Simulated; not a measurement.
Step by step: ScBi, relaxation of cell and atoms

Level of theory: DFT, PBE, PAW with the program's default frozen-core files, scalar-relativistic.

Command: `dft run input.yaml --threads 1 --pin off --max-ram 2048MiB --backend cpu --events-out ev --progress --plain --runs-dir out` The run took about 6.2 s on 1 thread of a shared machine.

```yaml
crystal:
  lattice:
    - [0.0, 3.0928069052, 3.0928069052]
    - [3.0928069052, 0.0, 3.0928069052]
    - [3.0928069052, 3.0928069052, 0.0]
  atoms:
    - { symbol: Sc, position: [0.0, 0.0, 0.0] }
    - { symbol: Bi, position: [0.5, 0.5, 0.5] }
kpoints:
  mp_grid: { grid: [10, 10, 10] }
scf:
  occupations: { method: fermi_dirac, width: 0.05 }
hamiltonian:
  xc: pbe
  pseudopotentials: { kind: paw }
output:
  forces: true
  stress: true
relax:
  f_tol: 0.005
  max_steps: 80
  cell: {}
```

Spin–orbit coupling is left out, though it moves levels of the heavy atoms by tenths of an eV or more.

The cell is built from the rocksalt type as a first guess.

The cutoff is 420 eV; energies and pressures of the walk include the program's estimate of the Pulay term.

Each frame lists the cell vectors (Å), then Cartesian positions (Å); symmetry keeps all forces zero. Free energies count from the first step, -14533.6712 eV.

The walk took 5 evaluations in all; steps that aren't listed are left out.

Step 1: E = 0.0 meV, P = -3.78 GPa

```
cell 0.0000 3.0928 3.0928 3.0928 0.0000 3.0928 3.0928 3.0928 0.0000
Sc    0.0000    0.0000    0.0000
Bi    3.0928    3.0928    3.0928
```

Step 2: E = -44.1 meV, P = 2.14 GPa

```
cell 0.0000 2.9812 2.9812 2.9812 0.0000 2.9812 2.9812 2.9812 0.0000
Sc    0.0000    0.0000    0.0000
Bi    2.9812    2.9812    2.9812
```

Step 3: E = -55.4 meV, P = -0.25 GPa

```
cell 0.0000 3.0196 3.0196 3.0196 0.0000 3.0196 3.0196 3.0196 0.0000
Sc    0.0000    0.0000    0.0000
Bi    3.0196    3.0196    3.0196
```

(1) How does the relaxation end?

Results:

(1) It converges, with a = 6.031 Å, b = 6.031 Å, c = 6.031 Å, α = 90.00°, β = 90.00°, γ = 90.00° (conventional cell, space group Fm-3m). The last solve (on a basis chosen afresh for the final cell, so its energy is not quite comparable) gives E = -54.9 meV, P = -0.01 GPa:
```
cell 0.0000 3.0154 3.0154 3.0154 0.0000 3.0154 3.0154 3.0154 0.0000
Sc    0.0000    0.0000    0.0000
Bi    3.0154    3.0154    3.0154
```
